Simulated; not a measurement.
The cell of Na3LaO3 is invented: random cell by space group and Wyckoff sites (I4mm, No. 107). Lengths were set from tabulated atomic sizes, so they are only a guess.

```
CELL_PARAMETERS angstrom
-2.49163 2.49163 5.08600
2.49163 -2.49163 5.08600
2.49163 2.49163 -5.08600
ATOMIC_POSITIONS crystal
Na 0.07414 0.57414 0.50000
Na 0.57414 0.07414 0.50000
Na 0.01777 0.01777 0.00000
La 0.57043 0.57043 0.00000
O 0.38576 0.88576 0.50000
O 0.88576 0.38576 0.50000
O 0.22605 0.22605 0.00000
```

The calculation used an electronic-structure code, DFT PBE, scalar-relativistic, plane waves, PAW. Cutoff 420 eV, Gaussian smearing, Γ-centred meshes. Cell and atoms relax first on a coarse mesh, the cell is then made exact in the group found at 0.06 to 0.08 Å, and last on a converged mesh; the steps can't lower the symmetry of their start. No spin polarisation.

A guess keeps its type if space group and coordination stay and the shape of the cell changes little (axis ratios within about 15 %, angles within 6°); the volume may change.

Problem. Does it keep its structure type, or change into something else?

Solution. It doesn't keep its type. The symmetry stays I4mm (No. 107). The volume per atom shrinks by 0.8 %, from 18.0 to 17.9 Å³. The shortest distance goes from 1.92 Å (Na–O) to 2.31 Å (Na–O). The ratio c/a of the conventional cell changes by a factor of 1.23. Counting neighbours within 15 % of an atom's shortest distance, the start has La 4, Na 1, O 1 and the end La 5, Na 3/5, O 5/6. In detail, at the end Na on a site of symmetry 2mm has 3 O at 2.31–2.38 Å, 2 Na at 3.05 Å, 4 Na at 3.28 Å, 1 O at 3.50 Å and 4 La at 3.67–3.77 Å; La is surrounded by 5 O at 2.32–2.41 Å, 4 Na at 3.43 Å and 8 Na at 3.67–3.77 Å; O on a site of symmetry 2mm has 3 Na at 2.31–2.34 Å and 2 La at 2.41 Å; 2 more sites not described.

```
CELL_PARAMETERS angstrom
-2.32209 2.32209 5.80834
2.32209 -2.32209 5.80834
2.32209 2.32209 -5.80834
ATOMIC_POSITIONS crystal
Na 0.14472 0.64472 0.50000
Na 0.64472 0.14472 0.50000
Na 0.97390 0.97390 0.00000
La 0.38917 0.38917 0.00000
O 0.44603 0.94603 0.50000
O 0.94603 0.44603 0.50000
O 0.18947 0.18947 0.00000
```

Formation energies are uncorrected and refer to the elements' standard structures at the same level (O₂ as a molecule).

Problem. At what energy does it end?

Solution. −1.979 eV/atom.

The last run used an 8×8×8 mesh for its 7-atom cell and Gaussian smearing of 0.02 eV. A later test with randomly moved atoms led to a structure 8 meV/atom lower, so this end is a saddle point or a shallow minimum. Another cell of the same search, in Pm-3m, lies 44 meV/atom lower, so this cell isn't the stable form at this level.

In counts of neighbours, a slash parts the counts of unlike sites.

Timing: 3 of the runs behind this (PBE cell relaxation; inputs of 7 atoms) needed 34 s to 5.5 min of wall time each, on one thread of Intel Xeon at 2.7 GHz. Launch command: `dft run input.yaml --threads 1 --pin off --max-ram 2560MiB --backend cpu --events-out ev --progress --plain --runs-dir out`. The hosts were shared, so the times are rough. The program was a development build.
